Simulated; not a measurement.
This trial cell of Si7Ge was written down by chemical analogy (P-43m, No. 215). Its size is a guess.

```cif
data_structure
_symmetry_space_group_name_H-M 'P-43m'
_symmetry_Int_Tables_number 215
_cell_length_a 5.4514
_cell_length_b 5.4514
_cell_length_c 5.4514
_cell_angle_alpha 90.000
_cell_angle_beta 90.000
_cell_angle_gamma 90.000
_cell_volume 162.00
loop_
_atom_site_label
_atom_site_type_symbol
_atom_site_symmetry_multiplicity
_atom_site_Wyckoff_symbol
_atom_site_fract_x
_atom_site_fract_y
_atom_site_fract_z
_atom_site_occupancy
Si1 Si 3 c 0.00000 0.50000 0.50000 1
Si2 Si 4 e 0.75000 0.75000 0.25000 1
Ge1 Ge 1 a 0.00000 0.00000 0.00000 1
```

Computed with DFT PBE, scalar-relativistic, plane waves, PAW. Cutoff 420 eV, Gaussian smearing, Γ-centred meshes. Cell and atoms relax first on a coarse mesh, the cell is then made exact in the group found at 0.06 to 0.08 Å, and last on a converged mesh; the steps can't lower the symmetry of their start. No spin polarisation.

A guess keeps its type if space group and coordination stay and the shape of the cell changes little (axis ratios within about 15 %, angles within 6°); the volume may change.

Task: Does it keep its structure type, or change into something else?

Result: It keeps its type. The symmetry stays P-43m (No. 215). The volume per atom grows by 2.8 %, from 20.3 to 20.8 Å³. The shortest distance goes from 2.36 Å (Si–Ge and Si–Si) to 2.37 Å (Si–Si). Counting neighbours within 15 % of an atom's shortest distance, the start has Ge 4, Si 4 and the end Ge 4, Si 4.

The zero of energy is the elements' standard structures at the same level; no fitted shifts are applied.

Task: At what energy does it end?

Result: +0.007 eV/atom. The formation energy is too near zero to say whether this cell lies below the elements.

The last run used an 8×8×8 mesh for its 8-atom cell and Gaussian smearing of 0.02 eV. A later test with randomly moved atoms came back to the same energy, though modes that don't fit the test's cell weren't probed.

Run times: of two of the runs behind this (PBE cell relaxation; inputs of 8 atoms), the shorter needed 23 s of wall time and the longer 2.4 min, on one thread of Intel Xeon at 2.5 GHz (Skylake/Cascade Lake). Launch command: `dft run input.yaml --threads 1 --pin off --max-ram 2560MiB --backend cpu --events-out ev --progress --plain --runs-dir out`. The hosts were shared with other jobs. The program was a development build.
